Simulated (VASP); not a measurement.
Crystal: FeIrO.

```
Fe Ir O
1.0
     3.58375    0.00000    0.00000
    -1.79188    3.10362    0.00000
     0.00000    0.00000    3.07765
Fe Ir O
1 1 1
Direct
  0.00000 0.00000 0.50000
  0.33333 0.66667 0.50000
  0.66667 0.33333 0.00000
```

The cell was built by a generator and needn't be a form met in nature.

| Quantity | Value |
| --- | --- |
| Program | VASP 6.6.1 |
| Task | relaxation of cell and atoms |
| Functional | PBE |
| Potentials or basis | VASP PAW PBE potentials, release 64 (Fe, Ir, O) |
| Cutoff | 600 eV |
| k mesh | 9 × 9 × 9 |
| Occupations | gaussian, width 0.05 eV |
| Spin | collinear spin, ferromagnetic start |
| Starting moments | [3.0, 0.6, 0.0] μB |

At the start: pressure 40.1 GPa; volume 11.41 Å³/atom.

Question: How do energy, volume and symmetry change on relaxing?

Answer: Over 8 steps the energy falls by 658.7 meV/atom and the volume is 12.45 Å³/atom (+9.1 %); space group P-6m2 (No. 187, to 0.05 Å); moment 2.76 μB per cell.

The path:
```tsv
step	energy change (eV)	largest force (eV/Å)	pressure (GPa)	volume (Å³)
1	0.0000	0.0000	40.11	34.23
2	-0.8271	0.0000	-22.16	49.52
3	-1.4658	0.0000	-8.87	42.26
4	-1.8839	0.0000	-6.97	39.41
5	-1.9708	0.0000	-1.87	37.79
6	-1.9709	0.0000	-2.40	37.90
7	-1.9738	0.0000	1.74	36.98
8	-1.9761	0.0000	0.04	37.34
```

Final structure:
```yaml
crystal:
  lattice:
    - [4.06046, 0.00000, 0.00000]
    - [-2.03023, 3.51646, 0.00000]
    - [0.00000, 0.00000, 2.61530]
  atoms:
    - { symbol: Fe, position: [0.00000, 0.00000, 0.50000] }
    - { symbol: Ir, position: [0.33333, 0.66667, 0.50000] }
    - { symbol: O, position: [0.66667, 0.33333, 0.00000] }
```

Caveat: a cell with one magnetic atom can't hold antiferromagnetic order, which such compounds often take.

Cost: the PBE cell relaxation behind this (3 atoms in its input) took 8.5 min (wall time) on one MPI rank of Intel Xeon Platinum 8375C (Ice Lake). Launch command: `mpirun -np 1 vasp_std > vasp.out`. The host was shared, so the time is rough.
